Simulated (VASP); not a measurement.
PbSe, 12 atoms in the cell. The cell holds a slab with vacuum, 12 atoms: a = 4.316 Å, b = 4.316 Å, c = 29.261 Å, α = 90.00°, β = 90.00°, γ = 90.00°. The cell was built by a generator and needn't be a form met in nature.

- Program: VASP 6.6.1
- Task: work function
- Functional: PBEsol
- Potentials or basis: VASP PAW PBE potentials, release 64 (Pb_d, Se)
- Cutoff: 520 eV
- k mesh: 6 × 6 × 1
- Occupations: gaussian, width 0.03 eV
- Spin: no spin polarisation
- Dipole correction: yes
- Further INCAR settings: ALGO = Fast; EDIFF = 1e-06

Potentials or basis: VASP PAW PBE potentials, release 64 (Pb_d, Se).

Run with:

```sh
$ cat potpaw_PBE.64/Pb_d/POTCAR potpaw_PBE.64/Se/POTCAR > POTCAR
$ mpirun -np 4 vasp_std > vasp.out
```

Hardware: 4 MPI ranks on Intel(R) Xeon(R) Platinum 8488C (Sapphire Rapids), on a shared host.

Estimate the wall time of this run.

Run time: 3.7 min on 4 MPI ranks on Intel(R) Xeon(R) Platinum 8488C (Sapphire Rapids), on a shared host, peak memory 0.67 GiB a rank. Counts: scf iterations 23, k points 10.
